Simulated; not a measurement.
Computed with an electronic-structure code, DFT PBE, scalar-relativistic, plane waves, PAW. Cutoff 420 eV, Γ-centred meshes of about 0.25 Å⁻¹ or finer for metals and 0.3 Å⁻¹ for insulators (2π included), Gaussian smearing. No spin polarisation.

A search over trial structures of Si₄IrPd gave this relaxed cell.

```cif
data_structure
_symmetry_space_group_name_H-M 'P4/mmm'
_symmetry_Int_Tables_number 123
_cell_length_a 4.0841
_cell_length_b 4.0841
_cell_length_c 5.7032
_cell_angle_alpha 90.000
_cell_angle_beta 90.000
_cell_angle_gamma 90.000
_cell_volume 95.13
loop_
_atom_site_label
_atom_site_type_symbol
_atom_site_symmetry_multiplicity
_atom_site_Wyckoff_symbol
_atom_site_fract_x
_atom_site_fract_y
_atom_site_fract_z
_atom_site_occupancy
Si1 Si 4 i 0.00000 0.50000 0.75380 1
Pd1 Pd 1 d 0.50000 0.50000 0.50000 1
Ir1 Ir 1 a 0.00000 0.00000 0.00000 1
```

Q: Is it a true minimum?

A: As far as tested, yes. The phonons on a 2×2×1 q mesh of the computed 6-atom cell show no imaginary mode. (Phonon run: 8×8×6 k mesh, Gaussian smearing of 0.10 eV.) After random moves of the atoms it relaxes back. The optical modes at Γ run from 108 to 376 cm⁻¹. Si has 2 Ir at 2.48 Å, 2 Pd at 2.50 Å and 6 Si at 2.81–2.89 Å; Pd has 8 Si at 2.50 Å; Ir is surrounded by 8 Si at 2.48 Å.

Spin–orbit coupling, which can matter for Ir, is left out. Phonons of metals hang on the k mesh and the smearing.

Wall times, where recorded: PBE cell relaxation (6 atoms), 38 s on one thread; PBE phonon run, 2.3 min on 3 threads. They ran on Intel Xeon 6975P-C (Granite Rapids). Launch command of the longer: `dft run input.yaml --threads 3 --pin off --max-ram 7680MiB --backend cpu --events-out ev --progress --plain --runs-dir out`. Each time covers all that its run computed. The hosts were shared, and the program was a development build.
